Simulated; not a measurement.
Method: DFT PBE, scalar-relativistic, plane waves, PAW. All cells share a 420 eV cutoff and Γ-centred k meshes spaced about 0.3 Å⁻¹ or finer (0.25 for metals, 2π included). No spin polarisation.

Temperature and zero-point effects are left out.

Compare these two cells of Ti2TeP2, each relaxed at this level.

A.

```xyz
5
Lattice="-1.7927 1.7927 6.6691 1.7927 -1.7927 6.6691 1.7927 1.7927 -6.6691" Properties=species:S:1:pos:R:3 pbc="T T T"
Ti    0.0000    0.0000    8.2366
Ti    0.0000    0.0000    5.1016
Te    0.0000    0.0000    0.0000
P     0.0000    1.7927    3.3346
P     1.7927    0.0000    3.3346
```

B.

```xyz
5
Lattice="2.9667 -4.6174 0.0000 2.9667 4.6174 0.0000 0.0000 0.0000 3.4189" Properties=species:S:1:pos:R:3 pbc="T T T"
Ti    1.4834    2.3087    0.0000
Ti    1.4834   -2.3087    0.0000
Te    0.0000    0.0000    0.0000
P     2.9667   -1.1734    1.7095
P     2.9667    1.1734    1.7095
```

Task: Which is lower in energy, and by how much?

Result: B is lower, by 80 meV/atom. A has space group I4/mmm (No. 139), 17.1 Å³/atom and no gap on its mesh; B has space group Cmmm (No. 65), 18.7 Å³/atom and no gap. Counting P or Te atoms around Ti (for each partner element, those within 1.25 times its shortest distance or 1.15 times the sum of covalent radii, where it is the nearest in units of that sum or under 1.3), A has Ti 8 and B has Ti 6. B holds P–P pairs (shortest 2.35 Å); in A the shortest P–P distance is 2.54 Å, near bonding range too. The lower one is the more open, so pressure narrows the difference. Both come from trial cells of a structure search.

These runs have no spin–orbit coupling, which can matter for Te. A magnetic state wasn't ruled out in cells without spin, among them I4/mmm. Trial moments fell under 0.15 μB along the way in Cmmm; another start might hold them. With atoms moved at random, B came back. A had no clear such test and can be a saddle point.

Wall-clock times, where recorded: PBE single point (2 runs, 5 atoms), 23 to 24 s each on one thread; PBE cell relaxation (2 runs, 5 atoms), 1.7 to 1.9 min each on one thread; PBE phonon run, 12 min on 3 threads. They ran on Arm Neoverse V1. Launch command of the longest: `dft run input.yaml --threads 3 --pin off --max-ram 7680MiB --backend cpu --events-out ev --progress --plain --runs-dir out`. Each time covers all that its run computed. The hosts were shared, and the program was a development build.
